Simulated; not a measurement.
All numbers below come from an electronic-structure code, DFT PBE, scalar-relativistic, plane waves, PAW. All cells share a 420 eV cutoff and Γ-centred k meshes spaced at most about 0.3 Å⁻¹ (about 0.25 or finer for metals, 2π included). No spin polarisation in the final relaxations.

All energies are static (0 K, no zero-point motion).

Two forms of Sn2PbS3 were relaxed alike.

A.

```
Sn Pb S
1.0
     3.61488   -6.25371    0.00000
     3.61488    6.25371    0.00000
    -2.37739    0.00000    3.47150
Sn Pb S
2 1 3
Direct
  0.99652 0.32755 0.97043
  0.32755 0.99652 0.97043
  0.65470 0.65470 0.95332
  0.44923 0.79104 0.39505
  0.14777 0.14777 0.41613
  0.79104 0.44923 0.39505
```

B.

```
Sn Pb S
1.0
     6.22016   -5.99398    0.00000
     6.22016    5.99398    0.00000
     0.00000    0.00000    4.17454
Sn Pb S
4 2 6
Direct
  0.03622 0.29482 0.75000
  0.70518 0.96378 0.75000
  0.29482 0.03622 0.25000
  0.96378 0.70518 0.25000
  0.36831 0.63169 0.75000
  0.63169 0.36831 0.25000
  0.14461 0.85539 0.75000
  0.82348 0.51707 0.75000
  0.48293 0.17652 0.75000
  0.85539 0.14461 0.25000
  0.51707 0.82348 0.25000
  0.17652 0.48293 0.25000
```

Question: Which would you expect to be lower, and how large is the difference?

Answer: They are level within the accuracy (2 meV/atom apart, with B the lower in these runs). A has Sn and Pb ordered on rock salt sites, space group Cm (No. 8), 26.2 Å³/atom and a gap of 0.05 eV on its mesh; B has space group Cmcm (No. 63), 25.9 Å³/atom and a gap of 0.67 eV. Counting S atoms around Pb and Sn (those within 1.25 times the shortest such distance or 1.15 times the sum of covalent radii, 1.27 where that leaves under three; a plus sign parts nearer from farther groups), A has Sn 6, Pb 6 and B has Sn 1+4, Pb 1+4. In A, Sn has 3 S at 2.73–2.84 Å and 3 S at 3.05–3.24 Å; around Pb lie 6 S at 2.93–3.08 Å; S on a site of symmetry 1 is surrounded by 2 Sn at 2.73–2.84 Å, 2 Pb at 2.93–3.08 Å, 1 Sn at 3.05 Å and 1 Sn at 3.24 Å; 1 more site not described. In B, around Sn lie 1 S at 2.61 Å and 4 S at 2.93–2.94 Å; Pb is surrounded by 1 S at 2.68 Å and 4 S at 2.99 Å; S on a site of symmetry m2m has 1 Pb at 2.68 Å and 4 Sn at 2.94 Å; 1 more site not described. Both come from invented guesses.

No dispersion correction is applied, so the spacing and binding between layers, chains or molecules are poorly described (Cmcm), and this can change margins and order among such cells. These runs have no spin–orbit coupling, which can matter for Pb. Kohn–Sham gaps at this level usually fall short of measured ones. The missing spin–orbit coupling can work the other way here. Cells relaxed within their symmetry can be saddle points.

Of two of the runs behind this (PBE cell relaxation; inputs of 6 to 12 atoms), the shorter took 8.6 min of wall time and the longer 14 min, on one thread of Intel Xeon at 2.5 GHz (Skylake/Cascade Lake). Launch command: `dft run input.yaml --threads 1 --pin off --max-ram 2560MiB --backend cpu --events-out ev --progress --plain --runs-dir out`. The hosts were shared, so the times are rough. The program was a development build.
